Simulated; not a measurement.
Suppose Hf4Si takes space group I4/m (No. 87), with Hf on 8h; Si on 2a. This trial cell of Hf4Si was written down by chemical analogy.

The calculation used DFT PBE, scalar-relativistic, plane waves, PAW. Cutoff 420 eV, Γ-centred mesh, Gaussian smearing, no spin polarisation.

Formation energies are uncorrected and refer to the elements' standard structures at the same level.

Q: Give the relaxed lattice parameters and positions.

A:

Space group I4/m (No. 87). a = 6.961 Å, b = 6.961 Å, c = 4.206 Å, α = 90.00°, β = 90.00°, γ = 90.00°
```json
{"atom": "Hf", "site": "8h", "symmetry": "m..", "x": "0.8890", "y": "0.3007", "z": "0.5000"}
{"atom": "Si", "site": "2a", "symmetry": "4/m..", "x": "0.0000", "y": "0.0000", "z": "0.0000"}
```

Hf has 9 Hf at 2.94–3.18 Å and 3 Si at 3.04–3.07 Å; Si has 12 Hf at 3.04–3.07 Å. Another local minimum with the same sites may exist.

Q: Where does its energy lie, and is it a metal?

A: The formation energy is −0.15 eV/atom and the gap on the 8×8×8 mesh of the 5-atom cell is 0 eV (a metal).

The last run used Gaussian smearing of 0.10 eV. Spin–orbit coupling, which can matter for Hf, is left out. A later test with randomly moved atoms led to a structure 25 meV/atom lower, so this end is a saddle point or a shallow minimum. Another cell of the same search, in P4/nbm, lies 72 meV/atom lower, so this cell isn't the stable form at this level.
